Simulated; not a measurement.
The calculation used an electronic-structure code, DFT PBE, scalar-relativistic, plane waves, PAW. Settings: cutoff 420 eV, Γ-centred meshes spaced at most about 0.3 Å⁻¹, and about 0.25 Å⁻¹ or finer for metals (2π included), Gaussian smearing. No spin polarisation in the final relaxations.

Temperature and zero-point effects are left out.

Compare these two cells of SnGe3, each relaxed at this level.

A.

```
CELL_PARAMETERS angstrom
0.00000 3.48993 3.48993
3.48993 0.00000 3.48993
3.48993 3.48993 0.00000
ATOMIC_POSITIONS crystal
Sn 0.00000 0.00000 0.00000
Ge 0.50000 0.50000 0.50000
Ge 0.75000 0.75000 0.75000
Ge 0.25000 0.25000 0.25000
```

B.

```
CELL_PARAMETERS angstrom
4.89977 0.00000 0.00000
-2.44988 4.24332 0.00000
0.00000 0.00000 5.45086
ATOMIC_POSITIONS crystal
Sn 0.00000 0.00000 0.50000
Ge 0.33333 0.66667 0.00000
Ge 0.66667 0.33333 0.00000
Ge 0.00000 0.00000 0.00000
```

Question: Which would you expect to be lower, and how large is the difference?

Answer: A is lower, by 0.30 eV/atom. A has the BiF3 (D0_3) type, space group Fm-3m (No. 225), 21.3 Å³/atom and no gap on its mesh; B has space group P6/mmm (No. 191), 28.3 Å³/atom and no gap. Counting Ge atoms around Sn (those within 1.25 times the shortest such distance or 1.15 times the sum of covalent radii; a plus sign parts nearer from farther groups), A has Sn 8+6 and B has Sn 2. The denser one is the lower, and pressure would at first widen the difference. Even the lower one lies +0.30 eV/atom against the reference forms of the elements (uncorrected), so neither is stable at this level. Both come from invented guesses. A third cell relaxed alike, in I4/mmm, lies 69 meV/atom below the lower of the two.

Cells relaxed within their symmetry can be saddle points.

Timing: 3 of the runs behind this (PBE cell relaxation; inputs of 4 atoms) needed 1.9 to 9.9 min of wall time each, on one thread of Intel Xeon at 2.5 GHz (Skylake/Cascade Lake). Launch command: `dft run input.yaml --threads 1 --pin off --max-ram 2560MiB --backend cpu --events-out ev --progress --plain --runs-dir out`. The hosts were shared with other jobs. The program was a development build.
